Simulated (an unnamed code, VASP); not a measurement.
## Two plane-wave programs on Hf7S

INCAR

```
ALGO = Fast
EDIFF = 1E-6
EDIFFG = -0.04
ENCUT = 600
GGA = PE
IBRION = 2
ISIF = 3
ISMEAR = 0
LASPH = T
LCHARG = F
LREAL = F
LWAVE = F
NELM = 60
NSW = 90
PREC = Accurate
SIGMA = 0.1
```

KPOINTS

```
k-points
0
Gamma
  4 4 4
```

POSCAR

```
Hf7S
1.0
    0.0000000000      4.1586647600      4.1586647600
    4.1586647600      0.0000000000      4.1586647600
    4.1586647600      4.1586647600      0.0000000000
Hf S
7 1
Direct
    0.5000000000      0.5000000000      0.5000000000
    0.0000000000      0.5000000000      0.0000000000
    0.5000000000      0.0000000000      0.0000000000
    0.0000000000      0.5000000000      0.5000000000
    0.5000000000      0.0000000000      0.5000000000
    0.0000000000      0.0000000000      0.5000000000
    0.5000000000      0.5000000000      0.0000000000
    0.0000000000      0.0000000000      0.0000000000
```

Input for the unnamed code:

```yaml
crystal:
  lattice:
    - [0.0, 4.15866476, 4.15866476]
    - [4.15866476, 0.0, 4.15866476]
    - [4.15866476, 4.15866476, 0.0]
  atoms:
    - { symbol: Hf, position: [0.5, 0.5, 0.5] }
    - { symbol: Hf, position: [0.0, 0.5, 0.0] }
    - { symbol: Hf, position: [0.5, 0.0, 0.0] }
    - { symbol: Hf, position: [0.0, 0.5, 0.5] }
    - { symbol: Hf, position: [0.5, 0.0, 0.5] }
    - { symbol: Hf, position: [0.0, 0.0, 0.5] }
    - { symbol: Hf, position: [0.5, 0.5, 0.0] }
    - { symbol: S, position: [0.0, 0.0, 0.0] }
basis:
  ecutwfc: 420
kpoints:
  mp_grid: { grid: [4, 4, 4] }
hamiltonian:
  xc: pbe
scf:
  occupations: { method: gaussian, width: 0.1 }
  lower_state_search: "off"
output:
  forces: true
  stress: true
  eigenvalues: true
relax:
  adjacent_minimum: "off"
  f_tol: 0.04
  max_steps: 70
  cell: { stress_tol: 0.4 }
```

Change from the starting cell: species swapped into the SbPt7 type (Fm-3m, No. 225).

Alike in both runs: task relaxation of cell and atoms; functional PBE; k mesh 4 × 4 × 4; occupations gaussian, width 0.1 eV; no spin polarisation.

|  | VASP | unnamed code |
| --- | --- | --- |
| version | VASP 6.6.1 | unnamed code |
| potentials or method | VASP PAW PBE potentials, release 64 (Hf_pv, S) | scalar-relativistic, plane waves, PAW |
| plane-wave cutoff (eV) | 600 | 420 |
| valence electrons in the cell | 76 | 188 |

The unnamed code gave:

| Item | Value |
| --- | --- |
| gap on the k mesh at the Fermi level, each at its own relaxed structure (eV) | none |
| relaxed volume (Å³/atom) | 21.16 |
| relaxed cell length with the largest relative difference (Å) | 6.210 |
| energy change over the relaxation (meV/atom) | -193 |

Estimate VASP's values.

gap on the k mesh at the Fermi level, each at its own relaxed structure (eV): none; relaxed volume (Å³/atom): 21.08; relaxed cell length with the largest relative difference (Å): 6.202; energy change over the relaxation (meV/atom): -183.

A gap of «none» marks a metal or a gap that the smearing closes. The two sets of potentials don't hold the same shells in valence.

Caveats: the volume moved by over 15 %. The runs have no spin-orbit coupling, so splittings on Hf are missing.

Cost of the runs:

|  | unnamed code | VASP |
| --- | --- | --- |
| wall time | 80 s | not given |
| run on | 1 thread | 1 core |
| processor | Arm Neoverse V1 | Intel Xeon Platinum 8375C (Ice Lake) |
| launch command | `dft run input.yaml --threads 1 --pin off --max-ram 2048MiB --backend cpu --events-out ev --progress --plain --runs-dir out` | `mpirun -np 1 vasp_std > vasp.out` |

Each time is that of a single run on a shared host, so it is rough. The unnamed code's time covers its whole relaxation, of 6 steps. The unnamed code was a development build.
